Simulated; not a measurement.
input.yaml

```yaml
crystal:
  lattice:
    - [-2.8836542609, 2.8826799101, 1.2297095475]
    - [2.8826799101, -2.8836542609, 1.2297095475]
    - [1.5327442783, 1.5327442783, -1.2314940727]
  atoms:
    - { symbol: Fe, position: [0.999982882, 1.7118e-05, 0.0] }
    - { symbol: Fe, position: [0.750017118, 0.249982882, 0.5] }
hamiltonian:
  xc: pbesol
  pseudopotentials:
    kind: paw
    paw:
      Fe: "pseudopotentials/Fe.paw"
basis:
  ecutwfc: 420
  fft_grid_basis: typed
kpoints:
  mp_grid: { grid: [17, 17, 17], shift: [0, 0, 0] }
magnetization:
  spin_polarized: false
scf:
  occupations: { method: fermi_dirac, width: 0.1 }
  lower_state_search: "off"
output:
  stress: true
```

and its output:

```
Warning: the record states the generating functional pbe (its physics header spells it `PBE`), which answers neither for hamiltonian.xc's functional nor for the pbesol family's — results may be inconsistent (PPs are generated against a specific XC)
Engine: dft, aarch64-unknown-linux-gnu
Pseudopotentials: kind: paw
Pseudopotential: Fe, paw, valence charge 16, recommended cutoff 420 eV (normal) 
Functional definition: PBEsol
  exchange = pbesol_x
  correlation = pbesol_c
Crystal: 2 atoms, lattice volume = 21.730 Å³
Basis set: ecut = 420 eV, 419 PW (Γ)
Bands: 20, of which v1, the nominal top of the filled ones, is band 16 counted from 1 (15 counted from 0)
Symmetry: 4 space group operations
Space group: C2/c (ITA 15), of the structure as read, at distance tolerance 2.8e-5 Å
k-points: 1305 of 4913
Non-local potential: Fe, projectors of the file, l = 0: 3, l = 1: 2, l = 2: 3, l = 3: 1
PAW form: soft (Blöchl's): semilocal exchange-correlation on the pseudo side does not see the compensation charge
PAW frozen core: Fe, regenerated for the run's functional, and the local potential with it (the file was generated under x = pbe(κ = 0.804, μ = 0.2195149727645171), c = pbe(β = 0.06672455060314922))
PAW one-centre angular grid: Fe, 590 points (default); XC on 64 Gauss nodes
Initial density: superposition of atomic densities (neutral atoms: chi_scale 0, normalization atom), corrected by the library's trained network
Initial wavefunctions: pseudopotential atomic-orbital guess
Functional: x = pbesol(κ = 0.804, μ = 0.12345679012345678), c = pbesol(β = 0.046)
SCF iter   1: F=—  HF=-8897.231142 eV  |F-HF|=—  |Δ(HF+E_count)|=         —  Δρ=1.87e-2  dr2=3.88e-2  ethr=1.77e-3  ⟨swp⟩=3.7  Hψ=95999  notcnv=0
SCF iter   2: F=—  HF=-8897.223745 eV  |F-HF|=—  |Δ(HF+E_count)|=   7.40e-3  Δρ=6.61e-3  dr2=4.61e-3  ethr=1.21e-4  ⟨swp⟩=2.9  Hψ=49220  notcnv=0
SCF iter   3: F=—  HF=-8897.222943 eV  |F-HF|=—  |Δ(HF+E_count)|=   8.02e-4  Δρ=9.69e-4  dr2=6.53e-5  ethr=1.44e-5  ⟨swp⟩=2.1  Hψ=34622  notcnv=0
SCF iter   4: F=—  HF=-8897.222929 eV  |F-HF|=—  |Δ(HF+E_count)|=   1.38e-5  Δρ=1.41e-4  dr2=1.24e-6  ethr=2.04e-7  ⟨swp⟩=2.1  Hψ=42639  notcnv=0
SCF iter   5: F=—  HF=-8897.222930 eV  |F-HF|=—  |Δ(HF+E_count)|=   1.05e-6  Δρ=7.15e-5  dr2=3.95e-7  ethr=3.87e-9  ⟨swp⟩=2.0  Hψ=43563  notcnv=0
SCF iter   6: F=-8897.222930 eV  HF=-8897.222930 eV  |F-HF|=1.02e-8  |Δ(HF+E_count)|=   1.29e-7  Δρ=9.95e-6  dr2=1.08e-8  ethr=3.13e-10  ⟨swp⟩=3.4  Hψ=109664  notcnv=0
SCF 1 converged in 6 iterations: F = -8897.222930 eV  dr2 = 1.08e-8
SCF converged after 6 iterations
Free energy (F): -8897.222930 eV
Harris-Foulkes:  -8897.222930 eV  (|F-HF|=1.02e-8)
Internal energy: -8897.088159 eV  (E = F + TS)
E sigma→0 (E₀):  -8897.155545 eV
Entropy (-TS):   -0.134771 eV (-67.386 meV/atom)
Fermi energy:    19.370274 eV
--- Per-component energies (eV) ---
  E_band       = -399.239110
  E_kinetic    = 706.746236
  E_local      = -4024.256306  (includes V_loc(G=0)·N_el)
  E_nonlocal   = 431.719666
  E_hartree    = 1690.046640
  E_xc         = -235.925267
  E_vxc        = -305.126967  (∫ρ·V_xc dr)
  E_paw        = -2665.171806  (= ΣΔE_a)
  E_vpaw       = -588.421300  (= ΣTr[D̂ρ^β])
  E_aug_tail   = 0.001838  (compensation charges beyond the density's cutoff)
  E_ewald      = -4800.607564
  E_core_change = 0.358403  (= ΣΔE_core)
  E_smearing   = -0.134771  (= −TS)
  E_closure    = 0.000000  (closes the sum)
  Σ components = -8897.222930   (vs F -8897.222930, Δ=0.00e0)
--- Stress (GPa, compression-positive) ---
      -20.216199      -0.028428       0.124269
       -0.028428     -20.216199       0.124269
        0.124269       0.124269     -18.550426
  P = ⅓ Tr σ = -19.6609 GPa (-196.609 kbar)
```

Run time: the PBEsol equation of state behind this (2 atoms in its input) took 21 s (wall time) on 2 threads of Arm Neoverse V1. The host was shared with other jobs. The program was a development build.
